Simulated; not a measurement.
# La on a Ga site in EuGa2, calculated

Level of theory: PBE, collinear spin, scalar-relativistic; plane waves to 420 eV (PAW set soft_2), k-mesh 3×3×3.

The relaxed host crystal (no gap at this level of theory):

```yaml
crystal:
  lattice:
    - [4.32248, 0.00000, 0.00000]
    - [-2.16124, 3.74338, 0.00000]
    - [0.00000, 0.00000, 4.43853]
  atoms:
    - { symbol: Eu, position: [0.00000, 0.00000, 0.00000] }
    - { symbol: Ga, position: [0.33333, 0.66667, 0.50000] }
    - { symbol: Ga, position: [0.66667, 0.33333, 0.50000] }
```

Supercell of 24 atoms, rows of the matrix [[2,0,0],[-2,-2,0],[0,0,-2]] times the cell vectors; La on a Ga site at (0.333, 0.667, 0.500) in fractions of the cell above. Atoms are relaxed at the host's cell.

Task: How does the lattice relax around the defect?

Result: Distances from the La atom (Å), by shell of the perfect crystal:

| shell | perfect crystal | relaxed, charge 0 |
| --- | --- | --- |
| 3 Ga | 2.50 | 2.78 |
| 6 Eu | 3.34 | 3.43 |

```
charge  moment of the cell (μB)  moment on La (μB)  4f electrons on La  gap of the cell on the mesh (eV)
     0                    56.29               0.10                 0.2                              0.00
```

Formation energy of the neutral defect: 2.49 eV, taking atoms from and to the elements' standard states (no corrections for gases), so it belongs to those chemical potentials alone.

Caveats: 4f shell without a U, which puts 4f levels too near the Fermi level; open f or d shells may hold a state above the lowest; small supercell, so energies and levels can be off by tenths of an eV; the atoms kept the symmetry of the start, so a distorted state could lie lower.

Wall time of the runs, where recorded: PBE cell relaxation (3 atoms), 20 s; PBE single point (24 atoms), 38 s; PBE relaxation (24 atoms), 5.9 min. They ran on 8 threads of Arm Neoverse V1. Launch command: `dft run input.yaml --threads 8 --pin off --max-ram 14336MiB --backend cpu --events-out ev --progress --plain --runs-dir out`. The times give a sense of scale, and aren't a controlled comparison. The machines were shared with other jobs. The program was a development build.
